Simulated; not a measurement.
**Energy ranking of HfCl2F2 structures**

Theory: DFT PBE, scalar-relativistic, plane waves, PAW. All cells share a 420 eV cutoff and Γ-centred k meshes spaced at most about 0.3 Å⁻¹ (about 0.25 or finer for metals, 2π included). No spin polarisation.

Formation energies are uncorrected and refer to the elements' standard structures at the same level (Cl₂, F₂ as molecules).

All energies are static (0 K, no zero-point motion). Larger cells and other orderings weren't all tried, so the list isn't exhaustive. No dispersion correction is applied, so the spacing and binding between layers, chains or molecules are poorly described (Cmmm, P-3m1, P4/nmm), and this can change margins and order among such cells. Spin–orbit coupling, which can matter for Hf, is left out. Kohn–Sham gaps at this level usually fall short of measured ones. The zero gap of P-6m2, P4/nmm may come from the functional, which often closes small gaps.

Invented guesses were relaxed alike, and ends that match in structure were merged. ΔE counts from the first row. Coordination counts Cl or F atoms around Hf (for each partner element, those within 1.25 times its shortest distance or 1.15 times the sum of covalent radii, where it is the nearest in units of that sum or under 1.3; a plus sign parts groups by distance over the sum of covalent radii). The ends were matched against large subsets of the Crystallography Open Database and the Materials Project, so a missing match doesn't prove that a structure is unreported.

```tsv
#	reached from	type and space group	atoms	Å³/atom	coordination	ΔE (meV/atom)	gap on mesh (eV)	in databases	checks
1	CdN2Cl2 type (Cmmm)	Cmmm (No. 65)	5	24.5	Hf 6	0	3.50	no match	imaginary modes on a 1×1×2 q mesh (to 78i cm⁻¹)
2	CaAl2Si2 type (P-3m1)	P-3m1 (No. 164)	5	19.4	Hf 6+6	460	3.04	no match	-
3	LuSi2Os2 type (I4/mmm)	I4/mmm (No. 139)	5	18.7	Hf 2+8	831	1.31	no match	-
4	La2Ni2I type (P-6m2)	P-6m2 (No. 187)	5	17.1	Hf 2+6	1917	0.00	no match	-
5	TbSi2Ir2 type (P4/nmm)	P4/nmm (No. 129)	10	16.9	Hf 4+8	2211	0.00	no match	-
```

The lowest: Space group Cmmm (No. 65), orthorhombic, a = 7.627 Å, b = 8.589 Å, c = 3.735 Å. Around Hf lie 2 F at 1.94 Å and 4 Cl at 2.54 Å; Cl is surrounded by 2 Hf at 2.54 Å; F is surrounded by 1 Hf at 1.94 Å. Its energy over the elements is −2.647 eV/atom. Whether it is stable depends on the other phases of the system, which aren't compared here. An observed structure of this formula, if there is one, may be missing.

```cif
data_structure
_symmetry_space_group_name_H-M 'P 1'
_symmetry_Int_Tables_number 1
_cell_length_a 5.7434
_cell_length_b 5.7434
_cell_length_c 3.7351
_cell_angle_alpha 90.000
_cell_angle_beta 90.000
_cell_angle_gamma 96.795
_cell_volume 122.34
loop_
_atom_site_label
_atom_site_type_symbol
_atom_site_fract_x
_atom_site_fract_y
_atom_site_fract_z
_atom_site_occupancy
Hf1 Hf 0.00000 0.00000 0.00000 1
Cl1 Cl 0.22591 0.22591 0.50000 1
Cl2 Cl 0.77409 0.77409 0.50000 1
F1 F 0.77462 0.22538 0.00000 1
F2 F 0.22538 0.77462 0.00000 1
```

The second: Space group P-3m1 (No. 164), trigonal, a = 3.726 Å, c = 8.068 Å. Around Hf lie 6 F at 2.21 Å and 6 Cl at 3.03 Å; Cl has 4 F at 2.63–2.70 Å and 3 Hf at 3.03 Å; F has 3 Hf at 2.21 Å, 3 F at 2.37 Å and 4 Cl at 2.63–2.70 Å. Counting Cl or F atoms around Hf, the first has Hf 6 and the second has Hf 6+6. Shaken at random and relaxed again, row 1 came back. Cells without such a test can be saddle points.

```
CELL_PARAMETERS angstrom
3.72620 0.00000 0.00000
-1.86310 3.22698 0.00000
0.00000 0.00000 8.06770
ATOMIC_POSITIONS crystal
Hf 0.00000 0.00000 0.00000
Cl 0.33333 0.66667 0.73572
Cl 0.66667 0.33333 0.26428
F 0.33333 0.66667 0.06217
F 0.66667 0.33333 0.93783
```

Some types were kept out of the candidates beforehand, so the set may lack a known form.
